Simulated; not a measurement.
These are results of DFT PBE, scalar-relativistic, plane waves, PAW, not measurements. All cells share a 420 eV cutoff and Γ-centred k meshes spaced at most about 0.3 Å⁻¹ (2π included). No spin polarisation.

These are static total energies at zero pressure.

Two forms of SnPb5Se6 were relaxed alike.

A.

```yaml
crystal:
  lattice:
    - [4.37954, 0.00000, 0.00000]
    - [0.00000, 4.37954, 0.00000]
    - [0.00000, 0.00000, 18.58142]
  atoms:
    - { symbol: Sn, position: [0.00000, 0.00000, 0.00000] }
    - { symbol: Pb, position: [0.50000, 0.50000, 0.83457] }
    - { symbol: Pb, position: [0.00000, 0.00000, 0.66762] }
    - { symbol: Pb, position: [0.50000, 0.50000, 0.50000] }
    - { symbol: Pb, position: [0.00000, 0.00000, 0.33238] }
    - { symbol: Pb, position: [0.50000, 0.50000, 0.16543] }
    - { symbol: Se, position: [0.00000, 0.00000, 0.83644] }
    - { symbol: Se, position: [0.50000, 0.50000, 0.66711] }
    - { symbol: Se, position: [0.00000, 0.00000, 0.50000] }
    - { symbol: Se, position: [0.50000, 0.50000, 0.33289] }
    - { symbol: Se, position: [0.00000, 0.00000, 0.16356] }
    - { symbol: Se, position: [0.50000, 0.50000, 0.00000] }
```

B.

```yaml
crystal:
  lattice:
    - [4.38061, 0.00000, 0.00000]
    - [-2.19030, 3.79372, 0.00000]
    - [0.00000, 0.00000, 21.45336]
  atoms:
    - { symbol: Sn, position: [0.00000, 0.00000, 0.50000] }
    - { symbol: Pb, position: [0.00000, 0.00000, 0.00000] }
    - { symbol: Pb, position: [0.33333, 0.66667, 0.83197] }
    - { symbol: Pb, position: [0.66667, 0.33333, 0.66397] }
    - { symbol: Pb, position: [0.33333, 0.66667, 0.33603] }
    - { symbol: Pb, position: [0.66667, 0.33333, 0.16803] }
    - { symbol: Se, position: [0.66667, 0.33333, 0.91598] }
    - { symbol: Se, position: [0.00000, 0.00000, 0.74795] }
    - { symbol: Se, position: [0.33333, 0.66667, 0.57946] }
    - { symbol: Se, position: [0.66667, 0.33333, 0.42054] }
    - { symbol: Se, position: [0.00000, 0.00000, 0.25205] }
    - { symbol: Se, position: [0.33333, 0.66667, 0.08402] }
```

Question: Which arrangement of the elements on these sites is preferred, and by what margin?

Answer: They are level within the accuracy (under 1 meV/atom apart). The two share one framework of sites and differ in which element sits where. A has Sn and Pb ordered on rock salt sites, space group P4/mmm (No. 123), 29.7 Å³/atom and a gap of 0.08 eV on its mesh; B has Sn and Pb ordered on rock salt sites, space group P-3m1 (No. 164), 29.7 Å³/atom and a gap of 0.26 eV. Counting Se atoms around Pb and Sn (those within 1.25 times the shortest such distance or 1.15 times the sum of covalent radii, 1.27 where that leaves under three), A and B both have Sn 6, Pb 6. Both come from invented guesses.

Spin–orbit coupling, which can matter for Pb, is left out. Kohn–Sham gaps at this level usually fall short of measured ones. The missing spin–orbit coupling can work the other way here. Cells relaxed within their symmetry can be saddle points.
